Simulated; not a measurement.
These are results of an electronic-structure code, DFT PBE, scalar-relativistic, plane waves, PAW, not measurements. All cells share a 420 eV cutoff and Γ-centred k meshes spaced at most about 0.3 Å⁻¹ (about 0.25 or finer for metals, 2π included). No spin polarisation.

All energies are static (0 K, no zero-point motion).

Question: Order these relaxed structures of RbLa₂Cl₂ by energy, lowest first, with the energy over the lowest of them.
A.

Space group P6/mmm (No. 191). a = 7.121 Å, b = 7.121 Å, c = 5.575 Å, α = 90.00°, β = 90.00°, γ = 120.00°
```
atom  site  symmetry       x       y       z
  Rb    1b     6/mmm  0.0000  0.0000  0.5000
  La    2d      -6m2  0.3333  0.6667  0.5000
  Cl    2c      -6m2  0.3333  0.6667  0.0000
```

B.

Space group P-3m1 (No. 164). a = 4.888 Å, b = 4.888 Å, c = 10.454 Å, α = 90.00°, β = 90.00°, γ = 120.00°
```tsv
atom	site	symmetry	x	y	z
Rb	1a	-3m.	0.0000	0.0000	0.0000
La	2d	3m.	0.3333	0.6667	0.6194
Cl	2d	3m.	0.6667	0.3333	0.6590
```

C.

Space group I4/mmm (No. 139). a = 4.673 Å, b = 4.673 Å, c = 15.960 Å, α = 90.00°, β = 90.00°, γ = 90.00°
| atom | site | symmetry | x | y | z |
| --- | --- | --- | --- | --- | --- |
| Rb | 2a | 4/mmm | 0.0000 | 0.0000 | 0.0000 |
| La | 4d | -4m2 | 0.0000 | 0.5000 | 0.2500 |
| Cl | 4e | 4mm | 0.5000 | 0.5000 | 0.1176 |

D.

Space group I4/mmm (No. 139). a = 5.726 Å, b = 5.726 Å, c = 12.299 Å, α = 90.00°, β = 90.00°, γ = 90.00°
| atom | site | symmetry | x | y | z |
| --- | --- | --- | --- | --- | --- |
| Rb | 2a | 4/mmm | 0.0000 | 0.0000 | 0.0000 |
| La | 4e | 4mm | 0.0000 | 0.0000 | 0.3613 |
| Cl | 4c | mmm. | 0.0000 | 0.5000 | 0.0000 |

Answer: C (0 meV/atom), B (76 meV/atom), A (240 meV/atom), D (415 meV/atom). Counting Cl atoms around La and Rb (those within 1.25 times the shortest such distance or 1.15 times the sum of covalent radii; the shortest distance is added where it is long for a bond): C has Rb 8 from 3.8 Å, La 4; B has Rb 6 from 4.5 Å, La 4; A has Rb 12 from 5.0 Å, La 2; D has Rb 4, La 4. All come from invented guesses. The lowest form computed isn't among them: it has space group I4/mmm (No. 139), 36.6 Å³/atom and lies 93 meV/atom below the best shown.

In I4/mmm at 34.9 Å³/atom, P-3m1, P6/mmm, I4/mmm at 40.3 Å³/atom an odd number of electrons in the primitive cell allows no gap without spin; a larger cell or a magnetic state could open one. A magnetic state wasn't ruled out in cells without spin, among them I4/mmm at 34.9 Å³/atom, P-3m1, P6/mmm, I4/mmm at 40.3 Å³/atom. Cells relaxed within their symmetry can be saddle points. Some types were kept out of the candidates beforehand, so the set may lack a known form.
